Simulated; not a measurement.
Method: DFT PBE, scalar-relativistic, plane waves, PAW. All cells share a 420 eV cutoff and Γ-centred k meshes spaced at most about 0.3 Å⁻¹ (about 0.25 or finer for metals, 2π included). No spin polarisation.

These are static total energies at zero pressure.

Question: Order these relaxed structures of Na2Nb2O by energy, lowest first, with the energy over the lowest of them.
A.

```
Na Nb O
1.0
     2.99879    0.00000    0.00000
     0.00000    2.99879    0.00000
     0.00000    0.00000   10.64490
Na Nb O
2 2 1
Direct
  0.00000 0.00000 0.00000
  0.50000 0.50000 0.50000
  0.50000 0.50000 0.80609
  0.50000 0.50000 0.19391
  0.50000 0.50000 0.00000
```

B.

```
Na Nb O
1.0
     3.32106    0.00000    0.00000
    -1.66053    2.87612    0.00000
     0.00000    0.00000   10.50012
Na Nb O
2 2 1
Direct
  0.66667 0.33333 0.89277
  0.33333 0.66667 0.10723
  0.66667 0.33333 0.41592
  0.33333 0.66667 0.58408
  0.00000 0.00000 0.00000
```

Answer: B (0 meV/atom), A (133 meV/atom). Forms: B P-3m1; A P4/mmm. Counting Na or Nb atoms around O (for each partner element, those within 1.25 times its shortest distance or 1.15 times the sum of covalent radii, where it is the nearest in units of that sum or under 1.3): B has O 6; A has O 6. Both come from invented guesses.

A magnetic state wasn't ruled out in cells without spin, among them P-3m1, P4/mmm. Cells relaxed within their symmetry can be saddle points. Some types were kept out of the candidates beforehand, so the set may lack a known form.
